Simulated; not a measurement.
Input

```yaml
crystal:
  lattice:
    - [2.5660204105, 0.0, 0.0]
    - [-1.2830102052, 2.2222388621, 0.0]
    - [0.0, 0.0, 8.3223145173]
  atoms:
    - { symbol: Mn, position: [1.0, 1.0, 0.0], spin: 0.802 }
    - { symbol: Mn, position: [1.0, 1.0, 0.5], spin: 0.802 }
    - { symbol: Mn, position: [0.3333333333, 0.6666666667, 0.25], spin: -0.714 }
    - { symbol: Mn, position: [0.6666666667, 0.3333333333, 0.75], spin: -0.714 }
hamiltonian:
  xc: revpbe
  pseudopotentials:
    kind: paw
    paw:
      Mn: "pseudopotentials/Mn.paw"
basis:
  ecutwfc: 420
  fft_grid_basis: typed
kpoints:
  mp_grid: { grid: [16, 16, 5], shift: [0, 0, 0] }
magnetization:
  spin_polarized: true
scf:
  occupations: { method: fermi_dirac, width: 0.05 }
  lower_state_search: "off"
output:
  stress: true
  write_density: true
  write_potential: true
  elf: true
  volumetric_format: npy
```

Output

```
Engine: dft, aarch64-unknown-linux-gnu
Pseudopotentials: kind: paw
Pseudopotential: Mn, paw, valence charge 15, recommended cutoff 420 eV (normal) 
Functional definition: revPBE
  parameter kappa = 1.245
  parameter beta = 0.06672455060314922
  exchange = pbe_x(kappa = kappa, mu = beta*pi^2/3)
  correlation = pbe_c(beta = beta)
Crystal: 4 atoms, lattice volume = 47.456 Å³
Basis set: ecut = 420 eV, 957 PW (Γ)
Bands: 38, of which v1, the nominal top of the filled ones, is band 30 counted from 1 (29 counted from 0)
Symmetry: 24 space group operations
Space group: P63/mmc (ITA 194), of the structure as read, at distance tolerance 3.6e-5 Å
Magnetic group: BNS 194.263 (UNI 1493), of the structure as read, at distance tolerance 3.6e-5 Å
k-points: 90 of 1280
Non-local potential: Mn, projectors of the file, l = 0: 3, l = 1: 2, l = 2: 3, l = 3: 1
PAW form: soft (Blöchl's): semilocal exchange-correlation on the pseudo side does not see the compensation charge
PAW frozen core: Mn, regenerated for the run's functional, and the local potential with it (the file was generated under x = pbe(κ = 0.804, μ = 0.2195149727645171), c = pbe(β = 0.06672455060314922))
PAW one-centre angular grid: Mn, 590 points (default); XC on 64 Gauss nodes
Initial density: superposition of atomic densities (chi_scale 0.1, normalization cell)
Starting moments: Σ|m| = 3.032 μB on 4 of 4 sites
Initial wavefunctions: pseudopotential atomic-orbital guess
Functional: x = revpbe(κ = 1.245, μ = 0.2195149727645171), c = pbe(β = 0.06672455060314922)
SCF iter   1: F=—  HF=-15609.058070 eV  |F-HF|=—  |Δ(HF+E_count)|=         —  Δρ=5.86e-2 (↑5.86e-2 ↓5.78e-2)  dr2=4.37e0  dr2_m=9.84e-2  M=0.131 μB ∫|m|=2.468 μB  β_m=0.30  ethr=3.10e-3  ⟨swp⟩=3.8  Hψ=20904  notcnv=0
spin=Collinear: Kerker preconditioning applied to the charge; magnetization (m = ρ↑ − ρ↓) channel mixes plain (no charge-response kernel on spin).
SCF iter   2: F=—  HF=-15608.178431 eV  |F-HF|=—  |Δ(HF+E_count)|=   8.80e-1  Δρ=2.37e-2 (↑2.37e-2 ↓2.11e-2)  dr2=6.93e-1  dr2_m=2.44e-2  M=0.106 μB ∫|m|=2.666 μB  β_m=0.30  ethr=3.10e-3  ⟨swp⟩=2.4  Hψ=11688  notcnv=0  defer=124
SCF iter   3: F=—  HF=-15608.039631 eV  |F-HF|=—  |Δ(HF+E_count)|=   1.39e-1  Δρ=1.67e-2 (↑1.67e-2 ↓1.21e-2)  dr2=3.18e-1  dr2_m=1.73e-2  M=0.118 μB ∫|m|=2.833 μB  β_m=1.00  ethr=1.16e-3  ⟨swp⟩=2.3  Hψ=10461  notcnv=0  defer=124
SCF iter   4: F=—  HF=-15608.045370 eV  |F-HF|=—  |Δ(HF+E_count)|=   5.74e-3  Δρ=1.16e-2 (↑6.70e-3 ↓1.16e-2)  dr2=8.02e-2  dr2_m=1.24e-2  M=0.109 μB ∫|m|=3.016 μB  β_m=1.00  ethr=5.29e-4  ⟨swp⟩=2.1  Hψ=8748  notcnv=0  defer=112
SCF iter   5: F=—  HF=-15608.060742 eV  |F-HF|=—  |Δ(HF+E_count)|=   1.54e-2  Δρ=4.80e-3 (↑4.80e-3 ↓3.99e-3)  dr2=1.79e-3  dr2_m=7.83e-3  M=0.124 μB ∫|m|=3.172 μB  β_m=1.00  ethr=1.34e-4  ⟨swp⟩=4.0  Hψ=14577  notcnv=0  defer=100
...
SCF iter  26: F=—  HF=-15608.143936 eV  |F-HF|=—  |Δ(HF+E_count)|=   5.03e-8  Δρ=3.81e-5 (↑2.53e-5 ↓3.81e-5)  dr2=2.37e-6  dr2_m=3.43e-8  M=0.144 μB ∫|m|=5.475 μB  β_m=0.75  ethr=1.36e-9  ⟨swp⟩=2.0  Hψ=9182  notcnv=0  defer=68  recentre
SCF iter  27: F=-15608.143936 eV  HF=-15608.143936 eV  |F-HF|=1.62e-10  |Δ(HF+E_count)|=   6.59e-8  Δρ=3.37e-6 (↑3.37e-6 ↓3.32e-6)  dr2=4.42e-9  dr2_m=3.58e-9  M=0.144 μB ∫|m|=5.475 μB  ethr=1.67e-10  ⟨swp⟩=7.7  Hψ=40909  notcnv=0
the search or the solves at the SCF's close seem to have found levels that the self-consistency loop had missed (the run counts 1). By its estimate they hold under 1e-12 electrons; where the run keeps them, the occupations were computed again with them
SCF 1 converged in 27 iterations: F = -15608.143936 eV  dr2 = 4.42e-9
SCF converged after 27 iterations
Magnetization: 0.1444 μB (30.0722 up, 29.9278 down)
Absolute magnetization: 5.4754 μB (∫|ρ↑−ρ↓|, with the PAW one-centre terms)
Spin contamination: 1.7418 ħ² per cell (⟨S²⟩ above its minimum at these occupations)
Per-site moments (μB) at R_I (Å): [(1.348523754690455, 1.0535824707795791), (1.3485237546904532, 1.0535824707795791), (-1.2772370059490388, 1.0535824707795791), (-1.2772370059490386, 1.0535824707795791)]
Free energy (F): -15608.143936 eV
Harris-Foulkes:  -15608.143936 eV  (|F-HF|=1.62e-10)
Internal energy: -15608.101900 eV  (E = F + TS)
E sigma→0 (E₀):  -15608.122918 eV
Entropy (-TS):   -0.042036 eV (-10.509 meV/atom)
Fermi energy:    18.191905 eV
--- Per-component energies (eV) ---
  E_band       = -748.962879
  E_kinetic    = 1222.428278
  E_local      = -6668.751285  (includes V_loc(G=0)·N_el)
  E_nonlocal   = 949.912343
  E_hartree    = 2755.669742
  E_xc         = -458.747058
  E_vxc        = -586.980685  (∫ρ·V_xc dr)
  E_paw        = -5202.813694  (= ΣΔE_a)
  E_vpaw       = -1176.906498  (= ΣTr[D̂ρ^β])
  E_aug_tail   = -0.000036  (compensation charges beyond the density's cutoff)
  E_ewald      = -8205.658064
  E_core_change = -0.142127  (= ΣΔE_core)
  E_smearing   = -0.042036  (= −TS)
  E_closure    = -0.000000  (closes the sum)
  Σ components = -15608.143936   (vs F -15608.143936, Δ=0.00e0)
--- Stress (GPa, compression-positive) ---
      -11.906685       0.000000       0.000000
        0.000000     -11.906685       0.000000
        0.000000       0.000000      -9.731619
  P = ⅓ Tr σ = -11.1817 GPa (-111.817 kbar)
--- Band table (eV; the first three rows and the last of 180) ---
  k-point 0 ↑: bands = ["-61.7104", "-61.7086", "-60.2816", "-60.2794", "-30.5043", "-30.4585", "-30.1328", "-30.1328", "-30.1318", "-30.1318", "-28.8960", "-28.8433", "-28.7942", "-28.7942", "-28.7929", "-28.7929", "10.2271", "12.2608", "12.5467", "14.0665", "16.3240", "16.8175", "16.8175", "16.9098", "16.9098", "17.1955", "17.3603", "17.4390", "17.4390", "17.8626", "17.8626", "18.0643", "18.0643", "18.5742", "18.8036", "18.8036", "19.6598", "19.6598"]
  k-point 1 ↑: bands = ["-61.7102", "-61.7087", "-60.2814", "-60.2796", "-30.5001", "-30.4630", "-30.1327", "-30.1327", "-30.1319", "-30.1319", "-28.8908", "-28.8482", "-28.7941", "-28.7941", "-28.7930", "-28.7930", "10.3258", "11.6892", "13.1031", "14.0374", "16.4191", "16.8307", "16.8307", "16.9074", "16.9074", "17.2560", "17.2997", "17.4478", "17.4478", "17.7396", "17.7396", "18.2061", "18.2061", "18.3204", "18.7469", "18.7469", "19.7149", "19.7149"]
  k-point 2 ↑: bands = ["-61.7098", "-61.7092", "-60.2808", "-60.2801", "-30.4888", "-30.4747", "-30.1324", "-30.1324", "-30.1321", "-30.1321", "-28.8775", "-28.8612", "-28.7937", "-28.7937", "-28.7933", "-28.7933", "10.6166", "11.0827", "13.6254", "13.9186", "16.7170", "16.8624", "16.8624", "16.8931", "16.8931", "17.0894", "17.4387", "17.4905", "17.4905", "17.5895", "17.5895", "17.8060", "18.4131", "18.4131", "18.6035", "18.6035", "19.8428", "19.8428"]
  k-point 89 ↓: bands = ["-61.6112", "-61.6112", "-60.1479", "-60.1479", "-30.4080", "-30.4071", "-30.4006", "-30.3976", "-30.3492", "-30.3476", "-29.0558", "-29.0531", "-29.0033", "-29.0017", "-28.7607", "-28.7555", "15.1485", "15.1677", "15.4242", "15.4591", "15.6037", "15.6225", "15.6922", "15.8106", "16.3203", "16.3284", "17.1696", "17.2729", "18.2723", "18.3471", "18.8229", "18.8916", "19.5944", "19.6481", "19.7463", "19.8012", "23.7236", "23.9381"]
```

Run time: the revPBE equation of state behind this (4 atoms in its input) needed 21 s (wall time) on 2 threads of Arm Neoverse V2. The host was shared with other jobs. The program was a development build.
